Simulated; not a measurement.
All numbers below come from DFT PBE, scalar-relativistic, plane waves, PAW. Settings of the last relaxation (8-atom cell): 420 eV, 6×6×8 k points, Gaussian smearing of 0.02 eV, no spin polarisation.

Formation energies are uncorrected and refer to the elements' standard structures at the same level. The references include grey tin.

**Question.** Propose a candidate for a monoclinic narrow-gap semiconductor made of Ge, Sn and Te, with a gap near 0.4 eV, a formation energy near −0.13 eV/atom and a density near 5.95 g/cm³, in a cell of 8 atoms. Its symmetry should be Cm (No. 8).

**Answer.** SnGe3Te4, space group Cm (No. 8). Sn has 3 Te at 3.04–3.05 Å and 3 Te at 3.29 Å; Ge on a site of symmetry 1 is surrounded by 3 Te at 2.85–2.88 Å and 3 Te at 3.32–3.37 Å; Ge on a site of symmetry m is surrounded by 3 Te at 2.87–2.89 Å and 3 Te at 3.18–3.20 Å; around Te on a site of symmetry 1 lie 2 Ge at 2.85–2.87 Å, 1 Sn at 3.04 Å, 2 Ge at 3.20–3.37 Å and 1 Sn at 3.29 Å; 2 more sites not described.

```
Sn Ge Te
1.0
     6.19032   -4.30439    0.00000
     6.19032    4.30439    0.00000
    -0.19866    0.00000    4.43805
Sn Ge Te
1 3 4
Direct
  0.00158 0.00158 0.49270
  0.99305 0.49644 0.01837
  0.50001 0.50001 0.50311
  0.49644 0.99305 0.01837
  0.75366 0.27558 0.95379
  0.75537 0.75537 0.44744
  0.26632 0.26632 0.44444
  0.27558 0.75366 0.95379
```

- Volume per atom: 29.56 Å³
- Density: 5.95 g/cm³
- Energy over the elements: −0.131 eV/atom
- Gap on the 6×6×8 mesh of the 8-atom cell: 0.42 eV

The structure comes from a generated guess, relaxed at this level; another structure or a mixture of phases may lie lower. The answer needn't be unique; the calculation gave this one.

Spin–orbit coupling, which can matter for Te, is left out. Kohn–Sham gaps at this level usually fall short of measured ones. The missing spin–orbit coupling can work the other way here. The reference form of Te is held partly by dispersion forces, which this level lacks. A structure relaxed within its symmetry needn't be a true minimum.

Wall times with 8 atoms in the input, where recorded: PBE single point, 4.3 s; PBE cell relaxation, 39 s. They ran on 4 threads of Intel Xeon 6975P-C (Granite Rapids). Launch command: `dft run input.yaml --threads 4 --pin off --max-ram 8192MiB --backend cpu --events-out ev --progress --plain --runs-dir out`. The times give a sense of scale, and aren't a controlled comparison. The hosts were shared with other jobs. The program was a development build.
